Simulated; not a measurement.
MoW4 and its competing phases

Computed with DFT PBE, scalar-relativistic, plane waves, PAW. All cells share a 420 eV cutoff and Γ-centred k meshes spaced at most about 0.3 Å⁻¹ (about 0.25 or finer for metals, 2π included). No spin polarisation.

Formation energies are uncorrected and refer to the elements' standard structures at the same level.

Temperature and zero-point effects are left out. The k mesh leaves some 4 meV/atom of noise in the energy of each metallic cell. These runs have no spin–orbit coupling, which can matter for W.

The competitors are the elements and 1 reference phase of this chemical system (from databases or known types: MoW), relaxed at the same level; other known phases may be missing.

The candidate was reached from: Mo and W ordered on bcc sites.

```cif
data_structure
_symmetry_space_group_name_H-M 'R-3m:H'
_symmetry_Int_Tables_number 166
_cell_length_a 4.4967
_cell_length_b 4.4967
_cell_length_c 13.7654
_cell_angle_alpha 90.000
_cell_angle_beta 90.000
_cell_angle_gamma 120.000
_cell_volume 241.05
loop_
_atom_site_label
_atom_site_type_symbol
_atom_site_symmetry_multiplicity
_atom_site_Wyckoff_symbol
_atom_site_fract_x
_atom_site_fract_y
_atom_site_fract_z
_atom_site_occupancy
Mo1 Mo 3 a 0.00000 0.00000 0.00000 1
W1 W 6 c 0.33333 0.66667 0.06655 1
W2 W 6 c 0.00000 0.00000 0.19993 1
```

The lowest competing mixture at this composition:

```csv
phase,space group,source,share of atoms,ΔE_f (eV/atom)
W,-,element,0.6000,0.000
MoW,Cmmm (No. 65),Materials Project,0.4000,-0.002
```

Problem. What are the hull's energy here, the candidate's formation energy and its margin?

Solution. The hull lies at -0.001 eV/atom, the weighted sum of the last column. The candidate has 0.000 eV/atom, which is level with it within the noise. The candidate matches no cell in the subsets of the Crystallography Open Database and the Materials Project at hand.
